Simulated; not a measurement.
## Relaxing manganese (omega (AlB2-type))

Theory: DFT, LDA (PW92), plane waves (420 eV) with PAW, scalar-relativistic. The PAW files were generated under PBE, with cores re-solved for the functional.

k-point mesh 9×9×13, Fermi-Dirac smearing 0.05 eV, starting moments 3.00 ×3 μB. Cell and atoms relax.

Starting structure:

```
CELL_PARAMETERS angstrom
4.04933 0.00000 0.00000
-2.02467 3.50682 0.00000
0.00000 0.00000 2.48224
ATOMIC_POSITIONS crystal
Mn 0.00000 0.00000 0.00000
Mn 0.33333 0.66667 0.50000
Mn 0.66667 0.33333 0.50000
```

The pressure at the start is -35.2 GPa. By how much does the volume change?

From 11.75 to 10.10 Å³ per atom, -14.0 %. The final cell has a = 3.815 Å, c = 2.405 Å (c/a = 0.631).

How much energy does the relaxation gain?

215.3 meV per atom.

Path of the relaxation (the plane waves are chosen anew near the end, which can shift the energy a little):

```json
{"step": "0", "E − E(final) (meV/atom)": "215.28", "V (Å³/atom)": "11.750", "P (GPa)": "-35.25", "max force (eV/Å)": "0.000"}
{"step": "1", "E − E(final) (meV/atom)": "10.94", "V (Å³/atom)": "10.406", "P (GPa)": "-9.07", "max force (eV/Å)": "0.000"}
{"step": "2", "E − E(final) (meV/atom)": "0.57", "V (Å³/atom)": "10.002", "P (GPa)": "3.38", "max force (eV/Å)": "0.000"}
{"step": "3", "E − E(final) (meV/atom)": "-0.45", "V (Å³/atom)": "10.106", "P (GPa)": "-0.04", "max force (eV/Å)": "0.000"}
{"step": "4", "E − E(final) (meV/atom)": "-0.47", "V (Å³/atom)": "10.106", "P (GPa)": "0.00", "max force (eV/Å)": "0.000"}
{"step": "5", "E − E(final) (meV/atom)": "0.00", "V (Å³/atom)": "10.106", "P (GPa)": "-0.06", "max force (eV/Å)": "0.000"}
{"step": "6", "E − E(final) (meV/atom)": "0.00", "V (Å³/atom)": "10.104", "P (GPa)": "0.00", "max force (eV/Å)": "0.000"}
{"step": "7", "E − E(final) (meV/atom)": "0.00", "V (Å³/atom)": "10.104", "P (GPa)": "0.00", "max force (eV/Å)": "0.000"}
```

Which magnetic state does it end in?

non-magnetic.

Timing: the run behind this (3 atoms in its input) needed 78 s on 2 threads (processor not recorded). The program was a development build.
